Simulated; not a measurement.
**NaZrGaH, relaxation**

Run with:

```bash
dft run input.yaml --threads 2 --pin off --max-ram 3584MiB --backend cpu --events-out ev --progress --plain --runs-dir out
```

input.yaml:

```yaml
crystal:
  lattice:
    - [2.0189, 3.496836, 0.0]
    - [-2.0189, 3.496836, 0.0]
    - [0.0, 0.0, 4.769794]
  atoms:
    - { symbol: H, position: [0.6667, 0.6666, 0.9067] }
    - { symbol: Na, position: [0.3333, 0.3334, 0.4352] }
    - { symbol: Zr, position: [0.0, 0.0, 0.0] }
    - { symbol: Ga, position: [0.6667, 0.6666, 0.5567] }
  symmetry: { tolerance: 0.0003 }
kpoints:
  mp_grid: { grid: [8, 8, 6], shift: [0, 0, 0] }
magnetization:
  spin_polarized: false
scf:
  occupations: { method: fermi_dirac, width: 0.0211 }
  lower_state_search: "off"
hamiltonian:
  pseudopotentials: { kind: paw }
  xc: pbe
basis:
  ecutwfc: 420
  fft_grid_basis: typed
relax:
  max_steps: 40
  cell: { p_target: 20.0 }
  f_tol: 0.03
output:
  forces: true
  stress: true
  eigenvalues: true
  bader: true
  populations: true
  elf: true
  write_potential: true
  volumetric_format: npy
  dos:
    e_range: [-12, 8]
    de: 0.05
    projected: { site_lists: { Ga: [Ga], H: [H], Na: [Na], Zr: [Zr] } }
checkpoint:
  read: saved_state
```

Origin of the cell: a known structure type with other elements, at an estimated volume, so it need not be a known compound.

The saved state is a converged single point of the same cell.

Steps («new basis» is an SCF on plane waves selected anew at the same cell):

```tsv
step	ΔH (meV/atom)	max force component (eV/Å)	P (GPa)	volume (Å³)	SCF iterations	step was
1	0.0	1.213	3.18	67.35	7	accepted
2	-195.7	1.166	9.84	60.97	7	accepted
3	-320.0	1.082	17.02	56.31	7	accepted
4	-407.2	0.943	21.18	53.76	8	accepted
5	-486.8	0.678	21.85	52.73	8	accepted
6	-519.6	0.380	23.20	52.27	7	accepted
7	-523.9	0.020	20.37	53.18	7	accepted
8	-525.6	0.064	20.39	53.15	6	accepted
9	-528.7	0.094	20.83	52.94	6	accepted
10	-539.2	0.504	22.24	52.49	7	accepted
11	-542.9	0.202	19.41	53.50	7	accepted
12	-544.1	0.053	19.32	53.70	7	accepted
13	-544.3	0.025	20.91	53.04	6	accepted
14	-544.7	0.012	19.91	53.41	6	accepted
15	-544.8	0.004	19.94	53.39	6	accepted
16	-544.8	0.016	20.02	53.36	6	accepted
17	-544.6	0.016	20.02	53.36	7	new basis
```

Before:

Space group P3m1 (No. 156); the run's cell has a = 4.038 Å, b = 4.038 Å, c = 4.770 Å, α = 90.00°, β = 90.00°, γ = 60.00°. Shortest distances: Ga–H 1.67 Å, H–Zr 2.37 Å, Ga–Na 2.40 Å, Na–Zr 3.12 Å, Ga–Zr 3.15 Å, H–Na 3.24 Å.

After:

Space group P3m1 (No. 156); the run's cell has a = 4.250 Å, b = 4.250 Å, c = 3.411 Å, α = 90.00°, β = 90.00°, γ = 60.00°. Shortest distances: Ga–H 1.70 Å, H–Zr 2.46 Å, Ga–Na 2.49 Å, H–Na 2.78 Å, Ga–Zr 2.88 Å, Na–Zr 2.88 Å.

```xyz
4
Lattice="2.1252 3.6810 0.0000 -2.1252 3.6810 0.0000 0.0000 0.0000 3.4108" Properties=species:S:1:pos:R:3 pbc="T T T"
H     0.0000    4.9080    3.4684
Na    0.0000    2.4540    1.3734
Zr    0.0000    0.0000   -0.1369
Ga    0.0000    4.9080    1.7708
```

| Property | Result |
| --- | --- |
| Enthalpy lowered by | 544.6 meV/atom |
| Volume change | -20.76 % |
| Final pressure | 20.02 GPa |
| Relaxation steps listed | 17 |

Caveats: no moments, though an odd count or open d shells may carry them; the k mesh is coarse if the cell is a metal; the relaxation held the start's symmetry, so the end may be a saddle point.

The run took 110 s on 2 threads of Arm Neoverse V2, on a shared host, peak memory 0.42 GiB, from a saved density.
